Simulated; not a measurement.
Theory: DFT PBE, scalar-relativistic, plane waves, PAW. Settings: cutoff 420 eV, Γ-centred meshes spaced at most about 0.3 Å⁻¹, and about 0.25 Å⁻¹ or finer for metals (2π included), Gaussian smearing. No spin polarisation.

These are static total energies at zero pressure.

Compare these two cells of Cu₄Bi₂S, each relaxed at this level.

A.

```cif
data_structure
_symmetry_space_group_name_H-M 'I4/mmm'
_symmetry_Int_Tables_number 139
_cell_length_a 5.7872
_cell_length_b 5.7872
_cell_length_c 8.0879
_cell_angle_alpha 90.000
_cell_angle_beta 90.000
_cell_angle_gamma 90.000
_cell_volume 270.88
loop_
_atom_site_label
_atom_site_type_symbol
_atom_site_symmetry_multiplicity
_atom_site_Wyckoff_symbol
_atom_site_fract_x
_atom_site_fract_y
_atom_site_fract_z
_atom_site_occupancy
Cu1 Cu 8 h 0.28593 0.28593 0.00000 1
Bi1 Bi 4 d 0.00000 0.50000 0.25000 1
S1 S 2 a 0.00000 0.00000 0.00000 1
```

B.

```cif
data_structure
_symmetry_space_group_name_H-M 'P4/mmm'
_symmetry_Int_Tables_number 123
_cell_length_a 5.8315
_cell_length_b 5.8315
_cell_length_c 4.0184
_cell_angle_alpha 90.000
_cell_angle_beta 90.000
_cell_angle_gamma 90.000
_cell_volume 136.65
loop_
_atom_site_label
_atom_site_type_symbol
_atom_site_symmetry_multiplicity
_atom_site_Wyckoff_symbol
_atom_site_fract_x
_atom_site_fract_y
_atom_site_fract_z
_atom_site_occupancy
Cu1 Cu 4 j 0.71503 0.71503 0.00000 1
Bi1 Bi 2 e 0.00000 0.50000 0.50000 1
S1 S 1 a 0.00000 0.00000 0.00000 1
```

Task: Which would you expect to be lower, and how large is the difference?

Result: A is lower, by 38 meV/atom. A has space group I4/mmm (No. 139), 19.3 Å³/atom and no gap on its mesh; B has space group P4/mmm (No. 123), 19.5 Å³/atom and no gap. Even the lower one lies +0.19 eV/atom against the reference forms of the elements (uncorrected), so neither is stable at this level. In A, Cu is surrounded by 1 S at 2.34 Å, 2 Cu at 2.48 Å and 4 Bi at 2.89 Å; around Bi lie 8 Cu at 2.89 Å; S is surrounded by 4 Cu at 2.34 Å. In B, Cu has 1 S at 2.35 Å, 2 Cu at 2.51 Å and 4 Bi at 2.89 Å; Bi is surrounded by 8 Cu at 2.89 Å; S is surrounded by 4 Cu at 2.35 Å. Both come from invented guesses. The lowest form computed isn't among them: it has space group P-3m1 (No. 164), 19.2 Å³/atom and lies 88 meV/atom below the best shown.

Spin–orbit coupling, which can matter for Bi, is left out. No Hubbard U is applied to the 3d shell of Cu. Cells relaxed within their symmetry can be saddle points. Some structure types and database cells were kept out of the candidates from the start, so a known form may be missing.
